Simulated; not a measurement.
# Mg2Zn3O5 and its competing phases

Computed with DFT PBE, scalar-relativistic, plane waves, PAW. All cells share a 420 eV cutoff and Γ-centred k meshes spaced at most about 0.3 Å⁻¹ (2π included). No spin polarisation.

The zero of energy is the elements' standard structures at the same level (O₂ as a molecule); no fitted shifts are applied.

Temperature and zero-point effects are left out.

The competitors are the elements and 18 reference phases of this chemical system (from databases or known types, among them Mg15Zn, Mg2Zn, Mg2Zn11, Mg2ZnO3, Mg3Zn, Mg3ZnO4, Mg5Zn, MgO), relaxed at the same level; some compounds that the Crystallography Open Database lists (Mg21Zn25, Mg4Zn7) aren't among them, so the margin is a lower bound.

The candidate was reached from: Mg and Zn ordered on rock salt sites.

```yaml
crystal:
  lattice:
    - [1.52259, 0.87907, 12.37367]
    - [-1.52259, 0.87907, 12.37367]
    - [0.00000, -1.75814, 12.37367]
  atoms:
    - { symbol: Mg, position: [0.89976, 0.89976, 0.89976] }
    - { symbol: Mg, position: [0.10024, 0.10024, 0.10024] }
    - { symbol: Zn, position: [0.29952, 0.29952, 0.29952] }
    - { symbol: Zn, position: [0.50000, 0.50000, 0.50000] }
    - { symbol: Zn, position: [0.70048, 0.70048, 0.70048] }
    - { symbol: O, position: [0.59860, 0.59860, 0.59860] }
    - { symbol: O, position: [0.20090, 0.20090, 0.20090] }
    - { symbol: O, position: [0.79910, 0.79910, 0.79910] }
    - { symbol: O, position: [0.40140, 0.40140, 0.40140] }
    - { symbol: O, position: [0.00000, 0.00000, 0.00000] }
```

Problem. Where does it stand against these competitors?

Solution. Not stable. Its formation energy is -1.839 eV/atom. The lowest competing mixture at this composition is this:

```tsv
phase	space group	source	share of atoms	ΔE_f (eV/atom)
MgO	Fm-3m (No. 225)	Materials Project	0.4000	-2.685
ZnO	P6_3mc (No. 186)	COD	0.6000	-1.424
```

The mixture lies at -1.928 eV/atom, and the candidate lies at least 89 meV/atom above it. The candidate matches no cell in the subsets of the Crystallography Open Database and the Materials Project at hand. Whether it is a true minimum wasn't tested by phonons.
